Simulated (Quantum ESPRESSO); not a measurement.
# TaSBr3 under changes of volume

One of the cells (25.980 Å³/atom); the others are scaled copies at fixed shape and fractional positions:

```
CELL_PARAMETERS angstrom
5.06453 0.00000 0.00000
0.00000 5.06453 0.00000
0.00000 0.00000 5.06453
ATOMIC_POSITIONS crystal
Ta 0.50000 0.50000 0.50000
S 0.00000 0.00000 0.00000
Br 0.50000 0.00000 0.00000
Br 0.00000 0.50000 0.00000
Br 0.00000 0.00000 0.50000
```

The cell was built by a generator and needn't be a form met in nature.

| Quantity | Value |
| --- | --- |
| Program | Quantum ESPRESSO 7.5 |
| Functional | PW91 |
| Potentials or basis | GBRV 1.5 PBE |
| Cutoff | 612 eV |
| Density cutoff | 4898 eV |
| k mesh | 5 × 5 × 5 |
| Occupations | cold, width 0.1 eV |
| Spin | no spin polarisation |

| volume (Å³/atom) | energy over the lowest point (meV/atom) | pressure (GPa) |
| --- | --- | --- |
| 24.422 | 15.39 | 2.9 |
| 24.941 | 7.09 | 1.9 |
| 25.461 | 2.09 | 0.9 |
| 25.980 | 0.00 | 0.1 |
| 26.500 | 0.58 | -0.7 |
| 27.020 | ? | ? |
| 27.539 | 8.47 | -2.0 |

Problem. What does the run at 27.020 Å³/atom give?

Solution. Energy over the lowest point 3.46 meV/atom; pressure -1.4 GPa.

Worked out: A Birch-Murnaghan fit of order 3 (a polynomial in V^(-2/3)) to the other rows has its minimum at 26.12 Å³/atom with B0 = V·E''(V) = 39 GPa and B' = 4.7. It gives 3.48 meV/atom at 27.020 Å³/atom, against the run's 3.46, and -dE/dV = -1.2 GPa, against -1.4.

Energies are extrapolated to zero smearing.

Caveats: the potentials were made for another functional, which shifts forces and pressure.

Time and hardware: 7 timed runs behind this (PW91 single point; inputs of 5 atoms) took 73 to 97 s of wall time each (median 88 s), on one thread of AMD EPYC 7R13 (Zen 3). Launch command: `OMP_NUM_THREADS=1 pw.x -in pw.in > pw.out`. The hosts were shared with other jobs, which can slow a run.
